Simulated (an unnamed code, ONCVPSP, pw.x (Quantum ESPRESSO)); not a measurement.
What a changed setting does to a pw.x run (bcc La)

Potential: optimised norm-conserving Vanderbilt (ONCV), ONCVPSP 4.0.1.1 (patched build), PBE; core [Kr], reference 4d10 5s2 5p6 5d1 6s1; waves: 5s+6s: rc 2.75 bohr, ncon 4, nbas 9, qcut 3.7 1/bohr, 2 projectors; 5p: rc 1.85 bohr, ncon 4, nbas 7, qcut 5.1 1/bohr, 2 projectors, debl 0.5 Ha; 4d+5d: rc 1.50 bohr, ncon 3, nbas 8, qcut 10.5 1/bohr, 2 projectors; f scattering state at 0.13 Ha: rc 1.78 bohr, ncon 3, nbas 6, qcut 5.3 1/bohr, 3 projectors, debl 1.7 Ha; local part: polynomial inside 1.40 bohr (lpopt 4, dvloc0 1 Ha); core correction: Teter function, parameters optimised by the program. In the p channel the program set the typed energies aside and used -1.036, 0.250 Ha. In the f channel the program set the typed energies aside and used -0.374, 1.326, 3.026 Ha.

The reference run (k-mesh 11³, cutoffs 115/460 Ry, Fermi–Dirac 0.01 Ry, mixing_beta 0.4, conv_thr 1e-9, no spin) gives 0.21 GPa at 37.811 Å³/atom, where all-electron LAPW gives 0.21 GPa. This run, with its own iteration cap, changes k-mesh points per axis to 1, a wrong or extreme entry chosen on purpose.

```
&control
  calculation='scf', prefix='x', pseudo_dir='./', outdir='./tmp', tstress=.true., disk_io='none'
/
&system
  ibrav=0, nat=1, ntyp=1, ecutwfc=115, ecutrho=460, nbnd=19,
  occupations='smearing', smearing='fd', degauss=0.01
/
&electrons
  conv_thr=1e-09, mixing_beta=0.4, electron_maxstep=70
/
ATOMIC_SPECIES
La 1.0 La.UPF
CELL_PARAMETERS angstrom
  -2.11439468 2.11439468 2.11439468
  2.11439468 -2.11439468 2.11439468
  2.11439468 2.11439468 -2.11439468
ATOMIC_POSITIONS crystal
La 0.0000 0.0000 0.0000
K_POINTS automatic
1 1 1 0 0 0
```

```bash
pw.x < La.scf.in > La.scf.out
```

How does the run end?

It converges in 12 iterations; the free energy moves by +442.2 meV/atom and the pressure by +48.83 GPa. The result is not a property of the crystal.

```
Message from routine setup:
     using ibrav=0 with symmetry is DISCOURAGED, use correct ibrav instead
     lattice parameter (alat)  =       6.9206  a.u.
     unit-cell volume          =     255.1613 (a.u.)^3
     number of electrons       =        21.00
     number of Kohn-Sham states=           19
     kinetic-energy cutoff     =     115.0000  Ry
     charge density cutoff     =     460.0000  Ry
     scf convergence threshold =      1.0E-09
     Exchange-correlation= PBE
     number of k points=     1  Fermi-Dirac smearing, width (Ry)=  0.0100
     iteration #  1     ecut=   115.00 Ry     beta= 0.40
     total energy              =    -409.56691470 Ry
     estimated scf accuracy    <       0.71891866 Ry
     iteration #  2     ecut=   115.00 Ry     beta= 0.40
     total energy              =    -409.55614792 Ry
     estimated scf accuracy    <       0.09788217 Ry
     iteration #  3     ecut=   115.00 Ry     beta= 0.40
     total energy              =    -409.58027115 Ry
     estimated scf accuracy    <       0.00161209 Ry
     iteration #  4     ecut=   115.00 Ry     beta= 0.40
     total energy              =    -409.58017646 Ry
     estimated scf accuracy    <       0.00121336 Ry
     iteration #  5     ecut=   115.00 Ry     beta= 0.40
     total energy              =    -409.58041232 Ry
     estimated scf accuracy    <       0.00001904 Ry
     iteration #  6     ecut=   115.00 Ry     beta= 0.40
     total energy              =    -409.58041410 Ry
     estimated scf accuracy    <       0.00001449 Ry
     iteration #  7     ecut=   115.00 Ry     beta= 0.40
     total energy              =    -409.58041376 Ry
     estimated scf accuracy    <       0.00000319 Ry
     iteration #  8     ecut=   115.00 Ry     beta= 0.40
     total energy              =    -409.58041414 Ry
     estimated scf accuracy    <       0.00000031 Ry
     iteration #  9     ecut=   115.00 Ry     beta= 0.40
     total energy              =    -409.58041415 Ry
     estimated scf accuracy    <       0.00000006 Ry
     iteration # 10     ecut=   115.00 Ry     beta= 0.40
     total energy              =    -409.58041415 Ry
     estimated scf accuracy    <          2.0E-09 Ry
     iteration # 11     ecut=   115.00 Ry     beta= 0.40
     total energy              =    -409.58041437 Ry
     estimated scf accuracy    <          3.7E-09 Ry
     iteration # 12     ecut=   115.00 Ry     beta= 0.40
     the Fermi energy is    13.9130 ev
!    total energy              =    -409.58041437 Ry
     estimated scf accuracy    <          3.2E-11 Ry
     smearing contrib. (-TS)   =      -0.02820641 Ry
     The total energy is F=E-TS. E is the sum of the following terms:
     one-electron contribution =    -237.84440520 Ry
     hartree contribution      =     110.49159223 Ry
     xc contribution           =     -81.36708436 Ry
     ewald contribution        =    -200.83231063 Ry
     convergence has been achieved in  12 iterations
          total   stress  (Ry/bohr**3)                   (kbar)     P=      490.40
     Message from routine punch:
     Nothing written, as per user request (disk_io='none')
```

The run took about 5.6 s on one core of a shared host (Neoverse-N1, 64 threads, 124 GiB, load 58).

The version of Quantum ESPRESSO was 7.5.
